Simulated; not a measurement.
**Structures of Sr3Br: which is lowest?**

Plane-wave DFT with scalar-relativistic PAW potentials, cutoff 420 eV, Γ-centred meshes chosen by cell and gap, Gaussian smearing with energies taken to zero width. Every cell was relaxed (cell and atoms) in a run of its own, within the symmetry of its start. Functional: PBE.

Relaxed structures (starts from databases or built by putting these elements on another compound's sites):
A. P6_3/mmc, 8 atoms in the computed cell, a = 8.023 Å, c = 7.050 Å; sites (symmetry × multiplicity) Sr mm2 × 6, Br -6m2 × 2; start: built
B. Fm-3m, 4 atoms in the computed cell, a = 9.322 Å; sites (symmetry × multiplicity) Sr -43m × 8 + m-3m × 4, Br m-3m × 4; start: built
C. P4/mmm, 4 atoms in the computed cell, a = 6.712 Å, c = 4.296 Å; sites (symmetry × multiplicity) Sr 4/mmm × 1 + mmm. × 2, Br 4/mmm × 1; start: built

**Question.** Rank them by energy. Could pressure change the order?

**Answer.**
| structure | group | E − E(lowest) (meV/atom) | V (Å³/atom) | gap on mesh (eV) |
| --- | --- | --- | --- | --- |
| C | P4/mmm | 0.0 | 48.39 | 0.00 |
| A | P6_3/mmc | 90 | 49.12 | 0.00 |
| B | Fm-3m | 165 | 50.63 | 0.00 |

C is lowest, 90 meV/atom under A. The lowest is also the densest of these, so pressure wouldn't bring one of the others in at first order. Other structures may lie lower than all of these, and vibrations aren't counted.

Spin polarisation was left out, and a magnetic state may lie lower.

Timing: 3 timed runs behind this (PBE cell relaxation; inputs of 4 to 8 atoms) took 45 s to 2.5 min of wall time each, on one thread of Intel Xeon Platinum 8259CL (Skylake/Cascade Lake). Launch command: `dft run input.yaml --threads 1 --pin off --max-ram 2560MiB --backend cpu --events-out ev --progress --plain --runs-dir out`. The hosts were shared with other jobs. The program was a development build.
